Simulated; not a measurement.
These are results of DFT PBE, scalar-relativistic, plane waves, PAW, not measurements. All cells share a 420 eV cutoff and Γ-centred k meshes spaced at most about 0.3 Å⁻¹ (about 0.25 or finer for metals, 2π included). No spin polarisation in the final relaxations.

All energies are static (0 K, no zero-point motion).

Two forms of Si were relaxed alike.

A.

```yaml
crystal:
  lattice:
    - [4.92262, 0.00000, 0.00000]
    - [0.00000, 4.92262, 0.00000]
    - [0.00000, 0.00000, 2.55350]
  atoms:
    - { symbol: Si, position: [0.00000, 0.00000, 0.50000] }
    - { symbol: Si, position: [0.50000, 0.50000, 0.00000] }
    - { symbol: Si, position: [0.50000, 0.00000, 0.00000] }
    - { symbol: Si, position: [0.00000, 0.50000, 0.00000] }
```

B.

```yaml
crystal:
  lattice:
    - [4.89961, 0.00000, 0.00000]
    - [0.00000, 6.04951, 0.00000]
    - [0.00000, 0.00000, 3.59603]
  atoms:
    - { symbol: Si, position: [0.00000, 0.50000, 0.00000] }
    - { symbol: Si, position: [0.50000, 0.00000, 0.50000] }
    - { symbol: Si, position: [0.19154, 0.12409, 0.00000] }
    - { symbol: Si, position: [0.80846, 0.87591, 0.00000] }
    - { symbol: Si, position: [0.30846, 0.62409, 0.50000] }
    - { symbol: Si, position: [0.69154, 0.37591, 0.50000] }
```

Question: Which would you expect to be lower, and how large is the difference?

Answer: They are level within the accuracy (5 meV/atom apart, with A the lower in these runs). A has space group P4/mmm (No. 123), 15.5 Å³/atom and no gap on its mesh; B has space group Pnnm (No. 58), 17.8 Å³/atom and no gap. Counting all near atoms (those within 1.25 times the shortest such distance or 1.15 times the sum of covalent radii, 1.27 where that leaves under three; a slash parts the counts of unlike sites), A has Si 6/8/10 and B has Si 4/6. Both come from invented guesses. A third cell relaxed alike, in Fd-3m, lies 0.39 eV/atom below the lower of the two. The part of the Crystallography Open Database at hand lists Si in space groups No. 64, 74, 164, 191, 194 and others; sharing a group (Fd-3m and P6_3/mmc) doesn't make a cell the listed structure.

For metals, differences of a few meV/atom aren't resolved. Cells relaxed within their symmetry can be saddle points.

Time and hardware: 3 of the runs behind this (PBE cell relaxation; inputs of 2 to 6 atoms) took 1.8 s to 5.4 min of wall time each, on one thread of Intel Xeon at 2.5 GHz (Skylake/Cascade Lake) or Intel Xeon at 2.7 GHz. Launch command: `dft run input.yaml --threads 1 --pin off --max-ram 2560MiB --backend cpu --events-out ev --progress --plain --runs-dir out`. The hosts were shared with other jobs. The program was a development build.
